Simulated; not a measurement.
What a trial cell of HfOs3 relaxes into

All numbers below come from DFT PBE, scalar-relativistic, plane waves, PAW. Cutoff 420 eV, Γ-centred k mesh, Gaussian smearing, no spin polarisation in the final step.

The start puts HfOs3 on the Na3As structure type (P6_3/mmc, No. 194), with Hf in place of As, Os in place of Na, at a guessed volume.

```
Hf Os
1.0
     4.49823    0.00000    0.00000
    -2.24912    3.89558    0.00000
     0.00000    0.00000    7.85852
Hf Os
2 6
Direct
  0.33333 0.66667 0.25000
  0.66667 0.33333 0.75000
  0.00000 0.00000 0.25000
  0.00000 0.00000 0.75000
  0.33333 0.66667 0.58330
  0.66667 0.33333 0.08330
  0.33333 0.66667 0.91670
  0.66667 0.33333 0.41670
```

Steps on the 12×12×6 mesh (8 atoms). 5 of 7 steps are shown, and the free energy counts from the last. Trial steps that were taken back and renewals of the plane-wave basis can be among the rows.

| step | ΔF (meV/atom) | V (Å³/atom) | P (GPa) | largest force component (eV/Å) |
| --- | --- | --- | --- | --- |
| 1 | 23.4 | 17.21 | -1.59 | 0.096 |
| 2 | 8.8 | 16.72 | 5.43 | 0.487 |
| 3 | 3.6 | 17.18 | -1.16 | 0.227 |
| 4 | 0.1 | 17.12 | -0.58 | 0.046 |
| 7 | 0.0 | 17.08 | 0.01 | 0.000 |

A final relaxation ran on a 12×12×6 mesh. The relaxed crystal, P6_3/mmc (No. 194):

```cif
data_structure
_symmetry_space_group_name_H-M 'P6_3/mmc'
_symmetry_Int_Tables_number 194
_cell_length_a 4.3942
_cell_length_b 4.3942
_cell_length_c 8.1716
_cell_angle_alpha 90.000
_cell_angle_beta 90.000
_cell_angle_gamma 120.000
_cell_volume 136.65
loop_
_atom_site_label
_atom_site_type_symbol
_atom_site_symmetry_multiplicity
_atom_site_Wyckoff_symbol
_atom_site_fract_x
_atom_site_fract_y
_atom_site_fract_z
_atom_site_occupancy
Hf1 Hf 2 c 0.33333 0.66667 0.25000 1
Os1 Os 2 b 0.00000 0.00000 0.25000 1
Os2 Os 4 f 0.33333 0.66667 0.58095 1
```

```json
{"Volume per atom": "17.08 Å³", "Density": "18.21 g/cm³", "Energy over the elements": "0.83 eV/atom", "Gap on the 12×12×6 mesh": "0 eV (a metal)"}
```

The zero of energy is the elements' standard structures at the same level; no fitted shifts are applied.

The final run used a 12×12×6 mesh on its 8-atom cell and 0.10 eV smearing. The k mesh leaves about 4 meV/atom of noise in metals. Spin–orbit coupling is left out.

A structure relaxed within its symmetry needn't be a true minimum.

Cost: 2 runs of about 3.6 core-minutes in all, on Intel Xeon 6975P-C (Granite Rapids) (shared hosts).